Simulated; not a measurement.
TiSSe, ZrSSe, HfSSe: one prototype (Janus 2H monolayer), with Ti, Zr, Hf on the same site. Each was relaxed with r2SCAN, and the gaps are read on those cells (d direct, i indirect). The cells were built from prototypes, so some may not be known phases; spin polarisation is off.

```csv
compound,a (Å),"gap, PBE (eV)","gap, r2SCAN (eV)","gap, HSE06 (eV)"
TiSSe,3.422,0.64 i (Γ → Γ–M (0.80)),0.93 i (Γ → Γ–M (0.81)),1.48 i (Γ → Γ–M (0.90))
ZrSSe,3.643,0.89 i (K–Γ (0.60) → Γ–M (0.80)),1.19 i (K–Γ (0.64) → Γ–M (0.77)),1.66 i (K–Γ (0.64) → Γ–M (0.77))
HfSSe,3.605,0.97 i (K–Γ (0.70) → Γ–M (0.83)),1.29 i (K–Γ (0.66) → Γ–M (0.83)),1.75 i (K–Γ (0.66) → M)
```

From TiSSe to ZrSSe, a changes by +0.221 Å and the HSE06 gap by +0.19 eV. From ZrSSe to HfSSe, a changes by -0.039 Å and the HSE06 gap by +0.08 eV.

Spin-orbit coupling is left out, which matters wherever the heavy atoms make up the band edges.

Where an edge lies off the special points, it is a point of the mesh or the k point where a search put PBE's edge or least direct gap, reused for the other functionals, whose own edges may lie a little apart.

The meshes of the hybrids are coarse, so their gaps aren't converged to the digits shown.

For some runs the program warns that the potential is rough where the density is thin, which bears on the empty states there.

Timing: 15 timed runs behind this (inputs of 3 atoms) took 6.6 s to 2.7 min of wall time each (median 30 s), on 2 to 4 threads of AMD EPYC 7R13 (Zen 3) or Arm Neoverse V1, plus one NVIDIA H100 GPU for 3 of the runs. The hosts were shared, and the program was a development build.
